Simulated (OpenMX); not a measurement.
# SbH3 in OpenMX: reference runs

How does SbH3 come out in PBE? The cell is run as given and disturbed.

Program: OpenMX 3.8.5. These are calculated values, not measurements. Logs are shortened: lines on timing, memory, paths and dates and some standing lists are left out, and cuts for length are marked.

### Step 1. Starting point

The cell holds a molecule in a box, 4 atoms: a = 11.000 Å, b = 12.000 Å, c = 11.000 Å, α = 90.00°, β = 90.00°, γ = 90.00°.

### Step 2. Single point, PBE

Input file SbH3.dat:

```
System.CurrrentDirectory             ./
System.Name                          SbH3
DATA.PATH                            ./DFT_DATA13
level.of.stdout                      1
level.of.fileout                     0
Species.Number                       2
<Definition.of.Atomic.Species
  Sb  Sb7.0-s3p2d2           Sb_PBE13
  H   H6.0-s2p1              H_PBE13
Definition.of.Atomic.Species>

Atoms.Number                         4
Atoms.SpeciesAndCoordinates.Unit     FRAC
<Atoms.SpeciesAndCoordinates
    1  Sb    0.5515363600    0.4660375000    0.4401545500   7.500  7.500
    2  H     0.5867727300    0.4978708300    0.5872818200   0.500  0.500
    3  H     0.4155909100    0.4098208300    0.4831909100   0.500  0.500
    4  H     0.4863272700    0.5936791700    0.4189000000   0.500  0.500
Atoms.SpeciesAndCoordinates>

Atoms.UnitVectors.Unit               Ang
<Atoms.UnitVectors
    11.0000000000    0.0000000000    0.0000000000
     0.0000000000   12.0000000000    0.0000000000
     0.0000000000    0.0000000000   11.0000000000
Atoms.UnitVectors>

scf.XcType                           GGA-PBE
scf.SpinPolarization                 off
scf.ElectronicTemperature            580.226
scf.energycutoff                     420.0
scf.maxIter                          100
scf.EigenvalueSolver                 band
scf.Kgrid                            1 1 1
scf.Mixing.Type                      rmm-diisk
scf.Init.Mixing.Weight               0.05
scf.Min.Mixing.Weight                0.001
scf.Max.Mixing.Weight                0.3
scf.Mixing.History                   25
scf.Mixing.StartPulay                8
scf.criterion                        1.0e-8
MD.Type                              nomd
```

Potentials or basis: OpenMX 2013 PBE set, Sb7.0-s3p2d2, H6.0-s2p1, grid cutoff 420 Ry.

The run is started by

```sh
$ openmx SbH3.dat -nt 1 > SbH3.std
```

SbH3.out:

```text
Required cutoff energy (Ryd) for 3D-grids = 420.0000
      Used cutoff energy (Ryd) for 3D-grids = 416.2787, 414.7384, 416.2787
  Num. of grids of a-, b-, and c-axes = 135, 147, 135

  Num.Grid1.   135
  Num.Grid2.   147
  Num.Grid3.   135

  Cell_Volume =   9798.579569875226 (Bohr^3)
  GridVol     =      0.003657448772 (Bohr^3)
  Cell vectors (bohr) of the grid cell (gtv)
    gtv_a =  0.153977673143,  0.000000000000,  0.000000000000
    gtv_b =  0.000000000000,  0.154263346006,  0.000000000000
    gtv_c =  0.000000000000,  0.000000000000,  0.153977673143
    |gtv_a| =  0.153977673143
    |gtv_b| =  0.154263346006
    |gtv_c| =  0.153977673143

***********************************************************

***********************************************************
                  SCF history at MD= 1
***********************************************************

   SCF=   1  NormRD=  1.000000000000  Uele= -15.101443165844
   SCF=   2  NormRD=  1.330941322937  Uele= -15.103430853639
   SCF=   3  NormRD=  1.297597659551  Uele= -15.104549083078
   SCF=   4  NormRD=  0.759266621709  Uele= -15.119502443981
   SCF=   5  NormRD=  0.460253368644  Uele= -15.081585613127
   SCF=   6  NormRD=  0.288316891081  Uele= -15.031657131891
   SCF=   7  NormRD=  0.185142366304  Uele= -14.985682399601
   SCF=   8  NormRD=  0.121014504936  Uele= -14.948232189197
   SCF=   9  NormRD=  0.012054940766  Uele= -14.844014897799
   SCF=  10  NormRD=  0.005592885615  Uele= -14.835123213708
   SCF=  11  NormRD=  0.000417618579  Uele= -14.831331767803
   SCF=  12  NormRD=  0.000072037456  Uele= -14.831280149597
   SCF=  13  NormRD=  0.000020325230  Uele= -14.831300390918
   SCF=  14  NormRD=  0.000004243323  Uele= -14.831296164560
   SCF=  15  NormRD=  0.000000107947  Uele= -14.831292573606
   SCF=  16  NormRD=  0.000000018970  Uele= -14.831292672271
   SCF=  17  NormRD=  0.000000009684  Uele= -14.831292672655

***********************************************************
        Total energy (Hartree) at MD = 1
***********************************************************

  Uele.        -14.831292672655

  Ukin.         58.790740245883
  UH0.         -84.512542573606
  UH1.           0.029001761228
  Una.         -45.654338993345
  Unl.         -13.345831565194
  Uxc0.         -9.124277848452
  Uxc1.         -9.124277848452
  Ucore.        14.596135572254
  Uhub.          0.000000000000
  Ucs.           0.000000000000
  Uzs.           0.000000000000
  Uzo.           0.000000000000
  Uef.           0.000000000000
  UvdW           0.000000000000
  Utot.        -88.345391249684

  Note:

  Utot = Ukin+UH0+UH1+Una+Unl+Uxc0+Uxc1+Ucore+Uhub+Ucs+Uzs+Uzo+Uef+UvdW

  Uene:   band energy
  Ukin:   kinetic energy
  UH0:    electric part of screened Coulomb energy
  UH1:    difference electron-electron Coulomb energy
  Una:    neutral atom potential energy
  Unl:    non-local potential energy
  Uxc0:   exchange-correlation energy for alpha spin
  Uxc1:   exchange-correlation energy for beta spin
  Ucore:  core-core Coulomb energy
  Uhub:   LDA+U energy
  Ucs:    constraint energy for spin orientation
  Uzs:    Zeeman term for spin magnetic moment
  Uzo:    Zeeman term for orbital magnetic moment
  Uef:    electric energy by electric field
  UvdW:   semi-empirical vdW energy

  (see also PRB 72, 045121(2005) for the energy contributions)

  Chemical potential (Hartree)      -0.117187500000

***********************************************************
           Eigenvalues (Hartree) for SCF KS-eq.
***********************************************************

   Chemical Potential (Hartree) =  -0.11718750000000
   Number of States             =  18.00000000000000
   HOMO =  9
   Eigenvalues
                Up-spin            Down-spin
          1  -1.21184191749466  -1.21184191749466
          2  -1.21171210815515  -1.21171210815515
          3  -1.20643574493528  -1.20643574493528
          4  -1.20629052435076  -1.20629052435076
          5  -1.20315738076783  -1.20315738076783
          6  -0.53187878107062  -0.53187878107062
          7  -0.30740162249213  -0.30740162249213
          8  -0.30739690127176  -0.30739690127176
          9  -0.22953135580068  -0.22953135580068
         10  -0.02004301392691  -0.02004301392691
         11  -0.02003847891772  -0.02003847891772
         12   0.02375671859202   0.02375671859202
         13   0.11098738226533   0.11098738226533
         14   0.11101141151080   0.11101141151080
         15   0.11714260570793   0.11714260570793
         16   0.21048323793931   0.21048323793931
         17   0.21051451685841   0.21051451685841
         18   0.24008307804242   0.24008307804242
         19   0.30440918282784   0.30440918282784
         20   0.33211968726103   0.33211968726103
         21   0.33214856926548   0.33214856926548
         22   0.34995652710038   0.34995652710038
         23   0.42252807724026   0.42252807724026
         24   0.42255399349153   0.42255399349153
         25   0.48425502342237   0.48425502342237
         26   0.48426891136913   0.48426891136913
         27   0.57466749456615   0.57466749456615
         28   0.76701668126018   0.76701668126018
         29   0.76704553445697   0.76704553445697
         30   0.78403027873156   0.78403027873156
         31   1.02807725468209   1.02807725468209
         32   2.71230235760402   2.71230235760402
         33   2.83181269990268   2.83181269990268
         34   2.83183023129199   2.83183023129199

***********************************************************
                   Mulliken populations
***********************************************************

  Total spin moment (muB)   0.000000000

                    Up spin      Down spin     Sum           Diff
      1   Sb      7.287214331  7.287214331  14.574428663   0.000000000
      2    H      0.570822059  0.570822059   1.141644118   0.000000000
      3    H      0.571002387  0.571002387   1.142004774   0.000000000
      4    H      0.570961222  0.570961222   1.141922444   0.000000000

 Sum of MulP: up   =     9.00000 down          =     9.00000
              total=    18.00000 ideal(neutral)=    18.00000

  Decomposed Mulliken populations

    1   Sb          Up spin      Down spin     Sum           Diff
            multiple
  s           0    0.879768136  0.879768136   1.759536273   0.000000000
   sum over m      0.879768136  0.879768136   1.759536273   0.000000000
  s           1   -0.008262252 -0.008262252  -0.016524504   0.000000000
   sum over m     -0.008262252 -0.008262252  -0.016524504   0.000000000
  s           2    0.000193394  0.000193394   0.000386788   0.000000000
   sum over m      0.000193394  0.000193394   0.000386788   0.000000000
   sum over m+mul  0.871699278  0.871699278   1.743398557   0.000000000
  px          0    0.482676890  0.482676890   0.965353779   0.000000000
  py          0    0.429181664  0.429181664   0.858363327   0.000000000
  pz          0    0.486364337  0.486364337   0.972728675   0.000000000
   sum over m      1.398222891  1.398222891   2.796445782   0.000000000
  px          1   -0.003386351 -0.003386351  -0.006772702   0.000000000
  py          1   -0.003546198 -0.003546198  -0.007092396   0.000000000
  pz          1   -0.003375179 -0.003375179  -0.006750357   0.000000000
   sum over m     -0.010307728 -0.010307728  -0.020615455   0.000000000
   sum over m+mul  1.387915163  1.387915163   2.775830326   0.000000000
  d3z^2-r^2   0    0.999129149  0.999129149   1.998258297   0.000000000
  dx^2-y^2    0    0.999343250  0.999343250   1.998686500   0.000000000
  dxy         0    0.999020440  0.999020440   1.998040879   0.000000000
  dxz         0    0.999322107  0.999322107   1.998644214   0.000000000
  dyz         0    0.999454136  0.999454136   1.998908272   0.000000000
   sum over m      4.996269081  4.996269081   9.992538162   0.000000000
  d3z^2-r^2   1    0.012000928  0.012000928   0.024001857   0.000000000
  dx^2-y^2    1    0.006383866  0.006383866   0.012767732   0.000000000
  dxy         1    0.007598596  0.007598596   0.015197192   0.000000000
  dxz         1    0.003094560  0.003094560   0.006189120   0.000000000
  dyz         1    0.002252858  0.002252858   0.004505716   0.000000000
   sum over m      0.031330809  0.031330809   0.062661618   0.000000000
   sum over m+mul  5.027599890  5.027599890  10.055199780   0.000000000

    2    H          Up spin      Down spin     Sum           Diff
            multiple
  s           0    0.559363457  0.559363457   1.118726913   0.000000000
   sum over m      0.559363457  0.559363457   1.118726913   0.000000000
  s           1   -0.005671252 -0.005671252  -0.011342504   0.000000000
   sum over m     -0.005671252 -0.005671252  -0.011342504   0.000000000
   sum over m+mul  0.553692205  0.553692205   1.107384410   0.000000000
  px          0    0.003278571  0.003278571   0.006557142   0.000000000
  py          0    0.005339235  0.005339235   0.010678470   0.000000000
  pz          0    0.008512048  0.008512048   0.017024096   0.000000000
   sum over m      0.017129854  0.017129854   0.034259709   0.000000000
   sum over m+mul  0.017129854  0.017129854   0.034259709   0.000000000

    3    H          Up spin      Down spin     Sum           Diff
            multiple
  s           0    0.559523871  0.559523871   1.119047742   0.000000000
   sum over m      0.559523871  0.559523871   1.119047742   0.000000000
  s           1   -0.005663185 -0.005663185  -0.011326371   0.000000000
   sum over m     -0.005663185 -0.005663185  -0.011326371   0.000000000
   sum over m+mul  0.553860686  0.553860686   1.107721371   0.000000000
  px          0    0.008640252  0.008640252   0.017280504   0.000000000
  py          0   -0.000188043 -0.000188043  -0.000376087   0.000000000
  pz          0    0.008689493  0.008689493   0.017378986   0.000000000
   sum over m      0.017141702  0.017141702   0.034283403   0.000000000
   sum over m+mul  0.017141702  0.017141702   0.034283403   0.000000000

    4    H          Up spin      Down spin     Sum           Diff
            multiple
  s           0    0.559483608  0.559483608   1.118967217   0.000000000
   sum over m      0.559483608  0.559483608   1.118967217   0.000000000
  s           1   -0.005665410 -0.005665410  -0.011330820   0.000000000
   sum over m     -0.005665410 -0.005665410  -0.011330820   0.000000000
   sum over m+mul  0.553818198  0.553818198   1.107636396   0.000000000
  px          0    0.009106807  0.009106807   0.018213613   0.000000000
  py          0    0.003358961  0.003358961   0.006717921   0.000000000
  pz          0    0.004677257  0.004677257   0.009354513   0.000000000
   sum over m      0.017143024  0.017143024   0.034286048   0.000000000
   sum over m+mul  0.017143024  0.017143024   0.034286048   0.000000000

***********************************************************
                    Dipole moment (Debye)
***********************************************************

 Absolute D        0.36150918

                      Dx                Dy                Dz
 Total              0.22907206       -0.15458319       -0.23306419
 Core             515.76402030      489.46214284      427.52671639
 Electron        -515.53494824     -489.61672603     -427.75978058
 Back ground       -0.00000000       -0.00000000       -0.00000000

***********************************************************
       xyz-coordinates (Ang) and forces (Hartree/Bohr)
***********************************************************

<coordinates.forces
  4
    1    Sb     6.06690   5.59245   4.84170   0.015955464495 -0.010990723810 -0.016518359107
    2     H     6.45450   5.97445   6.46010   0.001486057734  0.003468185547  0.012218804073
    3     H     4.57150   4.91785   5.31510  -0.011308679174 -0.003811857294  0.004483514300
    4     H     5.34960   7.12415   4.60790  -0.006142534287  0.011192009554 -0.000392950592
coordinates.forces>

***********************************************************
       Fractional coordinates of the final structure
***********************************************************

     1     Sb     0.55153636000000   0.46603750000000   0.44015455000000
     2      H     0.58677273000000   0.49787083000000   0.58728182000000
     3      H     0.41559091000000   0.40982083000000   0.48319091000000
     4      H     0.48632727000000   0.59367917000000   0.41890000000000
```

Wall time 23 s (1 thread of AMD EPYC 9R45 (Zen 5), shared host); peak memory 3.2 GiB.

Results:

* Free energy: -2404.0006 eV
* Largest force: 1.309 eV/Å
* Gap between the frontier levels: 5.70 eV
* Mulliken charges: Sb +0.43; H -0.14 e

Forces in eV/Å, atoms in the order of the input:
```
Sb   0.820 -0.565 -0.849
H    0.076  0.178  0.628
H   -0.582 -0.196  0.231
H   -0.316  0.576 -0.020
```

Caveat: Mulliken charges move with the basis; spin-orbit coupling is left out, which moves the levels of the heavy elements; the basis of atomic orbitals isn't converged, which shifts pressures, moduli and gaps. PBE gaps usually lie below the measured ones, often by a third to a half.

(Continued in part 2 of 2.)
